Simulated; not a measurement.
All numbers below come from DFT PBE, scalar-relativistic, plane waves, PAW. All cells share a 420 eV cutoff and Γ-centred k meshes spaced about 0.3 Å⁻¹ or finer (0.25 for metals, 2π included). No spin polarisation in the final relaxations.

These are static total energies at zero pressure. All come from trial cells, and lower structures may exist.

**Question.** Which of these relaxed structures of Si4IrPt2 is the lowest in energy?
A.

```cif
data_structure
_symmetry_space_group_name_H-M 'P4mm'
_symmetry_Int_Tables_number 99
_cell_length_a 4.6805
_cell_length_b 4.6805
_cell_length_c 5.0264
_cell_angle_alpha 90.000
_cell_angle_beta 90.000
_cell_angle_gamma 90.000
_cell_volume 110.11
loop_
_atom_site_label
_atom_site_type_symbol
_atom_site_symmetry_multiplicity
_atom_site_Wyckoff_symbol
_atom_site_fract_x
_atom_site_fract_y
_atom_site_fract_z
_atom_site_occupancy
Si1 Si 1 a 0.00000 0.00000 0.33570 1
Si2 Si 2 c 0.50000 0.00000 0.02253 1
Si3 Si 1 b 0.50000 0.50000 0.70888 1
Ir1 Ir 1 a 0.00000 0.00000 0.86139 1
Pt1 Pt 2 c 0.50000 0.00000 0.50854 1
```

B.

```cif
data_structure
_symmetry_space_group_name_H-M 'C2/m'
_symmetry_Int_Tables_number 12
_cell_length_a 11.9190
_cell_length_b 3.6486
_cell_length_c 5.1616
_cell_angle_alpha 90.000
_cell_angle_beta 94.590
_cell_angle_gamma 90.000
_cell_volume 223.74
loop_
_atom_site_label
_atom_site_type_symbol
_atom_site_symmetry_multiplicity
_atom_site_Wyckoff_symbol
_atom_site_fract_x
_atom_site_fract_y
_atom_site_fract_z
_atom_site_occupancy
Si1 Si 4 i 0.18033 0.00000 0.81863 1
Si2 Si 4 i 0.45502 0.00000 0.69538 1
Ir1 Ir 2 a 0.00000 0.00000 0.00000 1
Pt1 Pt 4 i 0.19688 0.00000 0.32156 1
```

C.

```cif
data_structure
_symmetry_space_group_name_H-M 'P-6m2'
_symmetry_Int_Tables_number 187
_cell_length_a 3.6203
_cell_length_b 3.6203
_cell_length_c 10.4103
_cell_angle_alpha 90.000
_cell_angle_beta 90.000
_cell_angle_gamma 120.000
_cell_volume 118.17
loop_
_atom_site_label
_atom_site_type_symbol
_atom_site_symmetry_multiplicity
_atom_site_Wyckoff_symbol
_atom_site_fract_x
_atom_site_fract_y
_atom_site_fract_z
_atom_site_occupancy
Si1 Si 2 h 0.33333 0.66667 0.87577 1
Si2 Si 2 h 0.33333 0.66667 0.38637 1
Ir1 Ir 1 e 0.66667 0.33333 0.00000 1
Pt1 Pt 2 i 0.66667 0.33333 0.26869 1
```

**Answer.** B. It has space group C2/m (No. 12); the next, C, with space group P-6m2 (No. 187), lies 58 meV/atom higher. Counting Si atoms around Ir and Pt (those within 1.25 times the shortest such distance or 1.15 times the sum of covalent radii, 1.27 where that leaves under three), the lowest and the next both have Ir 6, Pt 6. The lowest and the next both hold Si–Si pairs.

Spin–orbit coupling, which can matter for Ir and Pt, is left out. With atoms moved at random, P-6m2 came back. The C2/m cell has imaginary phonons, to 9i cm⁻¹ on its k mesh, which in a cell without a gap can be an artefact. Without a clear test, and held by symmetry: P4mm. Some candidate types were left out of the draw beforehand, so a known form may be missing.

Run times: 6 of the runs behind this (PBE cell relaxation; inputs of 7 atoms) took 36 s to 3.2 min of wall time each (median 80 s), on one thread of Intel Xeon Platinum 8488C (Sapphire Rapids). Launch command: `dft run input.yaml --threads 1 --pin off --max-ram 2560MiB --backend cpu --events-out ev --progress --plain --runs-dir out`. The hosts were shared, and the program was a development build.
